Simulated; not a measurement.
**Structure search for NbAl2N3**

These are results of an electronic-structure code, DFT PBE, scalar-relativistic, plane waves, PAW, not measurements. All cells share a 420 eV cutoff and Γ-centred k meshes spaced at most about 0.3 Å⁻¹ (about 0.25 or finer for metals, 2π included). No spin polarisation.

The zero of energy is the elements' standard structures at the same level (N₂ as a molecule); no fitted shifts are applied.

Temperature and zero-point effects are left out. Only the structures computed here compete, so a lower one can exist.

Invented guesses were relaxed alike, and ends that match in structure were merged. ΔE counts from the first row. Coordination counts N atoms around Al and Nb (those within 1.25 times the shortest such distance or 1.15 times the sum of covalent radii; a plus sign parts nearer from farther groups). The ends were matched against large subsets of the Crystallography Open Database and the Materials Project, so a missing match doesn't prove that a structure is unreported.

| # | reached from | type and space group | atoms | Å³/atom | coordination | ΔE (meV/atom) | gap on mesh (eV) | in databases |
| --- | --- | --- | --- | --- | --- | --- | --- | --- |
| 1 | close-packed anion layers stacked ABC | P-3m1 (No. 164) | 6 | 9.2 | Nb 6, Al 6 | 0 | 0.00 | no match |
| 2 | a cell proposed by chemical analogy | Cmc2_1 (No. 36) | 12 | 11.3 | Nb 3+2, Al 4 | 129 | 0.00 | no match |
| 3 | a cell proposed by chemical analogy | Immm (No. 71) | 6 | 9.4 | Nb 6, Al 6 | 166 | 0.00 | no match |

The lowest: Space group P-3m1 (No. 164), trigonal, a = 2.904 Å, c = 7.590 Å. Al is surrounded by 6 N at 2.02–2.05 Å, 9 Al at 2.89–2.90 Å and 3 Nb at 3.11 Å; around Nb lie 6 N at 2.24 Å, 6 Nb at 2.90 Å and 6 Al at 3.11 Å; N on a site of symmetry 3m is surrounded by 3 Al at 2.02 Å and 3 Nb at 2.24 Å; N on a site of symmetry -3m is surrounded by 6 Al at 2.05 Å. Its energy over the elements is −1.08 eV/atom. Whether it is stable depends on the other phases of the system, which aren't compared here. An observed structure of this formula, if there is one, may be missing.

Space group P-3m1 (No. 164). a = 2.904 Å, b = 2.904 Å, c = 7.590 Å, α = 90.00°, β = 90.00°, γ = 120.00°
```tsv
atom	site	symmetry	x	y	z
Al	2d	3m.	0.6667	0.3333	0.6551
Nb	1a	-3m.	0.0000	0.0000	0.0000
N	2d	3m.	0.6667	0.3333	0.1960
N	1b	-3m.	0.0000	0.0000	0.5000
```

The second: Space group Cmc2_1 (No. 36), orthorhombic, a = 10.068 Å, b = 5.785 Å, c = 4.649 Å. Al has 4 N at 1.89–1.91 Å, 1 N at 2.75 Å and 1 Nb at 2.92 Å; Nb is surrounded by 3 N at 2.11 Å, 2 N at 2.32–2.40 Å, 2 Nb at 2.88 Å and 2 Al at 2.92 Å; N on a site of symmetry 1 is surrounded by 3 Al at 1.89–1.91 Å and 1 Nb at 2.11 Å; N on a site of symmetry m has 2 Al at 1.90 Å, 1 Nb at 2.11 Å and 2 Nb at 2.32–2.40 Å. Counting N atoms around Al and Nb, the first has Nb 6, Al 6 and the second has Nb 3+2, Al 4. Cells relaxed within their symmetry can be saddle points. Some structure types and database cells were kept out of the candidates from the start, so a known form may be missing.
